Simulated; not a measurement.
This Be₂Zn₃Se₅ structure is the end of a relaxation. The cell was found from a structure generator's guess, not taken from experiment.

Computed with an electronic-structure code, DFT PBE, scalar-relativistic, plane waves, PAW. Cutoff 420 eV, Γ-centred mesh, Gaussian smearing, no spin polarisation.

```
Be Zn Se
1.0
    -1.93877    1.93877   13.92507
     1.93877   -1.93877   13.92507
     1.93877    1.93877  -13.92507
Be Zn Se
2 3 5
Direct
  0.59803 0.59803 0.00000
  0.40197 0.40197 0.00000
  0.00000 0.00000 0.00000
  0.19612 0.19612 0.00000
  0.80388 0.80388 0.00000
  0.55434 0.05434 0.50000
  0.14173 0.64173 0.50000
  0.75000 0.25000 0.50000
  0.35827 0.85827 0.50000
  0.94566 0.44566 0.50000
```

Formation energies are uncorrected and refer to the elements' standard structures at the same level.

Problem. Find its symmetry and describe it.

Solution. I-4m2 (No. 119), with Be and Zn ordered on zinc blende sites. Conventional cell: a = 3.878 Å, c = 27.850 Å. Be is surrounded by 4 Se at 2.29 Å; Zn on a site of symmetry -4m2 is surrounded by 4 Se at 2.46 Å; Zn on a site of symmetry 2mm has 4 Se at 2.45–2.46 Å; around Se on a site of symmetry 2mm lie 2 Be at 2.29 Å and 2 Zn at 2.46 Å; 2 more sites not described.

Problem. How far does it lie from the elements in energy?

Solution. −0.717 eV/atom. Whether it is stable depends on the other phases of the system, which aren't compared here.

Problem. Is it a metal?

Solution. No, the gap on the 10×10×10 mesh is 1.98 eV.

The last run used a 10×10×10 mesh for its 10-atom cell and Gaussian smearing of 0.02 eV. Kohn–Sham gaps at this level usually fall short of measured ones. The reference form of Se is held partly by dispersion forces, which this level lacks. A later test with randomly moved atoms came back to the same energy, though modes that don't fit the test's cell weren't probed.

Wall times with 10 atoms in the input, where recorded: PBE single point, 37 s; PBE cell relaxation (2 runs), 3.7 to 7.8 min each. They ran on 4 threads of Intel Xeon at 2.5 GHz (Skylake/Cascade Lake). Launch command: `dft run input.yaml --threads 4 --pin off --max-ram 8192MiB --backend cpu --events-out ev --progress --plain --runs-dir out`. Each time covers all that its run computed. The hosts were shared with other jobs. The program was a development build.
